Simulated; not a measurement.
A plane-wave DFT run (scalar-relativistic PAW potentials unless the input names others): input and command.

```yaml
crystal:
  lattice:
    - [3.6179503921, 0.0, 0.0]
    - [-1.808975196, 3.1332369492, 0.0]
    - [0.0, 0.0, 32.0]
  atoms:
    - { symbol: Hf, position: [0.0, 0.0, 0.5] }
    - { symbol: S, position: [0.3333333333, 0.6666666667, 0.5454920935] }
    - { symbol: S, position: [0.6666666667, 0.3333333333, 0.4545079065] }
  periodic: [true, true, false]
basis:
  ecutwfc: 420
kpoints:
  mp_grid: { grid: [12, 12, 1] }
hamiltonian:
  xc: pbe
  dispersion: d3bj
scf:
  occupations: { method: tetrahedron_uncorrected }
output:
  forces: true
  eigenvalues: true
  stress: true
```

```bash
dft run input.yaml --threads 1 --pin off --max-ram 2560MiB --backend cpu --events-out ev --progress --plain --runs-dir out
```

Abridged log:
```
Pseudopotentials: kind: paw
Pseudopotential: Hf, paw, valence charge 26, recommended cutoff 420 eV (normal)
Pseudopotential: S, paw, valence charge 6, recommended cutoff 420 eV (normal)
Functional definition: PBE
Crystal: 3 atoms, lattice volume = 362.749 Å³
Basis set: ecut = 420 eV, 6983 PW (Γ), exchange–correlation on 50×50×432 points (8 copies of the dense FFT grid, shifted against one another)
Bands: 23, of which v1, the nominal top of the filled ones, is band 19 counted from 1 (18 counted from 0)
Symmetry: 12 space group operations
Space group: P-3m1 (ITA 164), of the structure as read, at distance tolerance 7.1e-5 Å
k-points: 19 of 144
Initial density: superposition of atomic densities (neutral atoms: chi_scale 0, normalization atom), corrected by the library's trained network
Initial wavefunctions: pseudopotential atomic-orbital guess
Functional: x = pbe(κ = 0.804, μ = 0.21951497), c = pbe(β = 0.06672455)
SCF iter   1: F=—  HF=-17530.882750 eV  |F-HF|=—  |Δ(HF+E_count)|=         —  Δρ=7.07e-4  dr2=2.47e-3  ethr=1.77e-3  ⟨swp⟩=14.6  Hψ=3338  notcnv=0
SCF iter   2: F=—  HF=-17530.883782 eV  |F-HF|=—  |Δ(HF+E_count)|=   1.03e-3  Δρ=3.60e-4  dr2=3.48e-4  ethr=6.50e-6  ⟨swp⟩=5.0  Hψ=1724  notcnv=0
SCF iter   3: F=—  HF=-17530.884250 eV  |F-HF|=—  |Δ(HF+E_count)|=   4.68e-4  Δρ=1.46e-4  dr2=1.25e-4  ethr=9.16e-7  ⟨swp⟩=4.4  Hψ=1017  notcnv=0
SCF iter   4: F=—  HF=-17530.884434 eV  |F-HF|=—  |Δ(HF+E_count)|=   1.84e-4  Δρ=5.58e-5  dr2=1.56e-5  ethr=3.29e-7  ⟨swp⟩=4.9  Hψ=954  notcnv=0
SCF iter   5: F=—  HF=-17530.884583 eV  |F-HF|=—  |Δ(HF+E_count)|=   1.49e-4  Δρ=1.45e-5  dr2=7.29e-7  ethr=4.11e-8  ⟨swp⟩=5.9  Hψ=1266  notcnv=0
SCF iter   6: F=—  HF=-17530.884583 eV  |F-HF|=—  |Δ(HF+E_count)|=   2.81e-9  Δρ=6.53e-6  dr2=1.12e-7  ethr=2.63e-10  ⟨swp⟩=7.6  Hψ=2562  notcnv=0
SCF iter   7: F=-17530.884583 eV  HF=-17530.884583 eV  |F-HF|=3.33e-8  |Δ(HF+E_count)|=   2.69e-7  Δρ=1.03e-6  dr2=3.51e-9  ethr=2.63e-10  ⟨swp⟩=5.5  Hψ=1733  notcnv=0
SCF 1 converged in 7 iterations: F = -17530.884583 eV  dr2 = 3.51e-9
SCF converged after 7 iterations
Free energy (F): -17530.884583 eV
Harris-Foulkes:  -17530.884583 eV  (|F-HF|=3.33e-8)
Internal energy: -17530.884583 eV  (E = F + TS)
E sigma→0 (E₀):  -17530.884583 eV
Fermi energy:    -6.336445 eV
  E_disp       = -0.685190  (pairwise vdW)
--- Forces (eV/Å), atoms counted from 1 ---
  atom   1  Hf     0.00000000     0.00000000     0.00000000
  atom   2  S      0.00000000     0.00000000    -0.00216527
  atom   3  S      0.00000000     0.00000000     0.00216527
--- 2D stress c σ (N/m, compression-positive) ---
       -0.010927       0.000000       0.000000
        0.000000      -0.010927       0.000000
        0.000000       0.000000       0.000000
  P = ½ c Tr σ = -0.0109 N/m
```

Apart from outputs and empty bands, the input differs from a reference run on usual settings in scf.occupations.width: 0.02 → not typed; scf.occupations.method: "gaussian" → "tetrahedron_uncorrected". The reference, at the same geometry, gave largest force 0.002 eV/Å, gap on the mesh 1.21 eV. This run converged in 7 SCF iterations with an energy at zero smearing within 0.01 meV/atom of the reference's, largest force 0.002 eV/Å, gap on the mesh 1.21 eV.

It took 10 s on 1 thread of AMD EPYC 7R43 64-Core Processor (Zen 3) (shared host), peak memory 0.59 GiB.